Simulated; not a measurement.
Trial structure of La2AlN2, not yet relaxed:

```
La Al N
1.0
     3.85007    0.00000    0.00000
    -1.92503    3.33425    0.00000
     0.00000    0.00000    6.69676
La Al N
2 1 2
Direct
  0.66667 0.33333 0.71694
  0.33333 0.66667 0.28306
  0.00000 0.00000 0.00000
  0.66667 0.33333 0.37092
  0.33333 0.66667 0.62908
```

Computed with DFT PBE, scalar-relativistic, plane waves, PAW. Cutoff 420 eV; k points 6×6×4 on the computed 5-atom cell (Γ-centred); Gaussian smearing, width 0.10 eV; no spin polarisation.

The zero of energy is the elements' standard structures at the same level (N₂ as a molecule); no fitted shifts are applied.

Task: What does a single point on this coarse mesh give?

Result: The pressure is 24.7 GPa (the mean over three directions, positive in compression), the largest force is 1.95 eV/Å, and the energy is −0.09 eV/atom against the elements. The shortest distance is 2.30 Å.

Task: Is it a good guess?

Result: A rough one: relaxing gains about 0.50 eV/atom (the start's value is from the coarse mesh, so the gain is rough) in 21 ionic steps and ends at −0.59 eV/atom on the finer mesh. The symmetry stays P-3m1 (No. 164). The volume per atom grows by 45.6 %, from 17.2 to 25.0 Å³. The shortest distance goes from 2.30 Å (La–N) to 2.38 Å (La–N). The ratio c/a of the conventional cell changes by a factor of 1.24. Conventional cell: a = 4.062 Å, c = 8.757 Å. La is surrounded by 4 N at 2.38–2.43 Å, 3 La at 3.68 Å and 3 Al at 3.78 Å; Al has 6 La at 3.78 Å, 6 Al at 4.06 Å and 6 N at 4.10 Å; N is surrounded by 4 La at 2.38–2.43 Å, 3 N at 3.11 Å, 6 N at 4.06 Å and 3 Al at 4.10 Å.

The last run used a 12×12×6 mesh (in the run's order of axes) for its 5-atom cell and Gaussian smearing of 0.10 eV. An odd number of electrons in the primitive cell allows no gap without spin; a larger cell or a magnetic state could open one. The cell is a metal run without spin; a magnetic state may lie lower. The relaxation can't lower the symmetry of the start, and the grade says only how near the guess is to its own end. Symmetry constrained the relaxation, so the result can be a saddle point. Another cell of La2AlN2 relaxed alike, in I4/mmm, lies 0.47 eV/atom lower, so this cell isn't the stable form at this level.

Wall times with 5 atoms in the input, where recorded: PBE single point, 7.7 s; PBE cell relaxation (3 runs), 2.1 to 5.8 min each. They ran on one thread of Intel Xeon at 2.5 GHz (Skylake/Cascade Lake). Launch command: `dft run input.yaml --threads 1 --pin off --max-ram 2560MiB --backend cpu --events-out ev --progress --plain --runs-dir out`. Each time covers all that its run computed. The hosts were shared with other jobs. The program was a development build.
